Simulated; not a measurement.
## Notes on SnBr2

```
Sn Br
1.0
     9.39360    0.00000    0.00000
     0.00000    8.00629    0.00000
     0.00000    0.00000    4.73054
Sn Br
4 8
Direct
  0.08700 0.26500 0.25000
  0.91300 0.73500 0.75000
  0.58700 0.23500 0.75000
  0.41300 0.76500 0.25000
  0.07000 0.86000 0.25000
  0.93000 0.14000 0.75000
  0.57000 0.64000 0.75000
  0.43000 0.36000 0.25000
  0.83000 0.48000 0.25000
  0.17000 0.52000 0.75000
  0.33000 0.02000 0.75000
  0.67000 0.98000 0.25000
```

The numbers come from plane-wave PAW DFT: r2SCAN, no spin polarisation, 500 eV, 3×3×6 Γ-centred k points, fermi-dirac occupations (width 0.0398 eV). Nothing was relaxed.

Is the cell too large or too small?

The pressure is -0.2 GPa (compression positive), so with the atoms held at these fractions the cell is close to zero pressure.

Which atom feels the largest force, and which way?

The largest is on Br9 (and as large on other atoms): 0.43 eV/Å, components (0.42, -0.11, 0.00). It makes 21° with the line to a nearest neighbour, Sn1 at 2.96 Å, pointing towards it.

What is the band gap?

The gap is 2.94 eV, indirect (the least direct gap found is 3.10 eV).

What do density and ELF say about some of the short contacts?

Sn–Br at 2.96 Å: least valence density 0.23 e/Å³ and ELF 0.30 there. These are pseudo-fields; inside the PAW spheres they differ from the all-electron ones.

What is the character of the valence top and the conduction bottom?

Within 0.7 eV of the edges, the states project mainly on Br p (79 %) and Sn s (17 %) below the gap and on Sn p (75 %) and Br p (14 %) above it.

How is the charge shared?

Bader charges in e: Sn +1.23, Br -0.61. In the mean Sn gives up most and Br takes most.

Is it stable against the elements?

-0.79 eV an atom against the elements' usual phases (free molecules for gases, crystals otherwise, with no correction for O₂ or N₂), so it is bound against them; other compounds may still compete. Relaxing would lower it.

Origin: a known structure type with other elements, at an estimated volume, so it need not be a known compound. Caveats: no spin-orbit coupling, which can shift this gap by tenths of an eV.

Cost: the run behind this (12 atoms in its input) needed 2.8 min of wall time on one thread (processor not recorded). The program was a development build.
